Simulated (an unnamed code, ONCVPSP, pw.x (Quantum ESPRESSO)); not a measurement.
**radium (Ra) (bcc): variants of one ONCV potential in the solid**

```json
{
 "Element": "Ra (Z = 88)",
 "Generator": "ONCVPSP 4.0.1.1 (patched build)",
 "Type": "optimised norm-conserving Vanderbilt (ONCV)",
 "Functional": "PBE",
 "Relativity": "scalar-relativistic",
 "Frozen core": "[Xe] 4f14 5d10",
 "Valence charge": "10",
 "Reference configuration": "6s2 6p6 7s2",
 "Partial waves": "6s+7s: rc 3.10 bohr, ncon 3, nbas 7, qcut 3.1 1/bohr, 2 projectors; 6p: rc 3.30 bohr, ncon 5, nbas 8, qcut 5 1/bohr, 1 projector; d scattering state at 0.33 Ha: rc 2.70 bohr, ncon 4, nbas 7, qcut 3.8 1/bohr, 2 projectors, debl 1.7 Ha; f scattering state at 0.28 Ha: rc 2.85 bohr, ncon 4, nbas 8, qcut 4 1/bohr, 1 projector",
 "Local potential": "polynomial inside 1.95 bohr (lpopt 4, dvloc0 6 Ha)",
 "Core correction": "Teter function, fcfact 5.5, rcfact 1.4"
}
```

In the d channel the program set the typed energies aside and used 0.050, 1.750 Ha.

Crystal test: bcc Ra in pw.x 7.5, no spin, 9³ k-points, Fermi–Dirac smearing 0.01 Ry, cutoffs set for each file from its atomic test. The reference is all-electron LAPW (unnamed code) with the same functional, mesh and smearing; V0 and B0 come from Birch–Murnaghan fits to the pressures at five volumes. Errors are pseudo minus all-electron; Δ is the rms difference of the E(V) curves that follow from these fits, minima aligned, over ±6 % about the mean V0. Mesh and smearing are coarse, so the numbers serve the comparison and aren't converged zero-temperature values; the lattice is a test structure that the element need not adopt.

All-electron: a0 = 5.221 Å (V0 = 71.15 Å³/atom), B0 = 7.5 GPa.

2 further variants are left out: they gave no file fit for a test, a broken result, the same result as the base, or pressures whose basis-set error rivals the error shown.

```tsv
change	cutoffs (Ry)	pw.x	a0 (Å)	a0 error (%)	B0 error (%)	Δ (meV/atom)	mean pressure error (GPa)
base	50/200	converged; energies reset by the program	5.221	-0.01	+0.9	0.0	+0.00
f: qcut 4.1	50/200	converged; energies reset by the program	5.220	-0.01	+1.2	0.0	+0.00
f: qcut 5.1	50/200	converged; energies reset by the program	5.219	-0.03	+0.9	0.1	-0.00
```

(1) Give the row for: f: qcut 5.7.

Answers

(1) pw.x: converged; energies reset by the program; mean pressure error (GPa): -0.01; a0 (Å): 5.219; a0 error (%): -0.03; B0 error (%): +0.7; Δ (meV/atom): 0.1.

Run times: 4 of the runs behind this (ONCVPSP) needed 7.4 s of wall time each, on one thread of Arm Neoverse N1. Launch command: `oncvpsp.x < Ra.dat > Ra.out`. The hosts were shared with other jobs, which can slow a run.
